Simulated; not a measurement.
**Calculated field gradients at the nuclei for As2O3**

The cell is a structure deposited in the COD whose atoms were relaxed with PBE, the cell held.

```yaml
crystal:
  lattice:
    - [0.00000, 5.53855, 5.53855]
    - [5.53855, 0.00000, 5.53855]
    - [5.53855, 5.53855, 0.00000]
  atoms:
    - { symbol: As, position: [0.39564, 0.39564, 0.39564] }
    - { symbol: As, position: [0.43692, 0.85436, 0.85436] }
    - { symbol: As, position: [0.39564, 0.39564, 0.81308] }
    - { symbol: As, position: [0.85436, 0.43692, 0.85436] }
    - { symbol: As, position: [0.81308, 0.39564, 0.39564] }
    - { symbol: As, position: [0.85436, 0.85436, 0.85436] }
    - { symbol: As, position: [0.39564, 0.81308, 0.39564] }
    - { symbol: As, position: [0.85436, 0.85436, 0.43692] }
    - { symbol: O, position: [0.92777, 0.57223, 0.57223] }
    - { symbol: O, position: [0.32223, 0.67777, 0.32223] }
    - { symbol: O, position: [0.57223, 0.92777, 0.92777] }
    - { symbol: O, position: [0.67777, 0.32223, 0.67777] }
    - { symbol: O, position: [0.57223, 0.92777, 0.57223] }
    - { symbol: O, position: [0.32223, 0.32223, 0.67777] }
    - { symbol: O, position: [0.92777, 0.57223, 0.92777] }
    - { symbol: O, position: [0.67777, 0.67777, 0.32223] }
    - { symbol: O, position: [0.32223, 0.67777, 0.67777] }
    - { symbol: O, position: [0.57223, 0.57223, 0.92777] }
    - { symbol: O, position: [0.67777, 0.32223, 0.32223] }
    - { symbol: O, position: [0.92777, 0.92777, 0.57223] }
```

Atom numbers follow the list; atoms alike are taken as one site, whose name carries the number of the first.

Computed with an electronic-structure code: DFT, r2SCAN, plane waves and PAW, scalar-relativistic, 500 eV cutoff, Γ-centred 3×3×3 k-points, Fermi–Dirac smearing 0.02 eV.

V_zz is the principal component of the electric field gradient with the largest magnitude, η = (V_xx − V_yy)/V_zz and C_Q = eQV_zz/h. Directions are in the Cartesian axes of the cell vectors above, for the atom listed; none is given where the gradient is under 0.02 or η is above 0.95.

| site | first atom | first shell | V_zz (10²¹ V/m²) | η | direction of V_zz (x, y, z) |
| --- | --- | --- | --- | --- | --- |
| As | 1 | 3 O at 1.83 Å | -27.7 | 0.00 | 0.58 0.58 0.58 |
| O | 9 | 2 As at 1.83 Å, angle 127° | 12.17 | 0.81 | 0.00 -0.71 0.71 |

An axis of threefold or higher order runs through As, so V_zz lies along it and η is zero.

The largest force is 0.6 eV/Å, so the atoms aren't at the calculated equilibrium and relaxing them would move these values.

The run took 26 s of wall time (26 s of CPU time) and 1.6 GiB at its peak, on 1 thread of Intel Xeon 6975P-C (Granite Rapids) (x86_64; 44 cores open to the job, memory cap 2.5 GiB, no GPU), a shared host with a load of 0.9 a core.
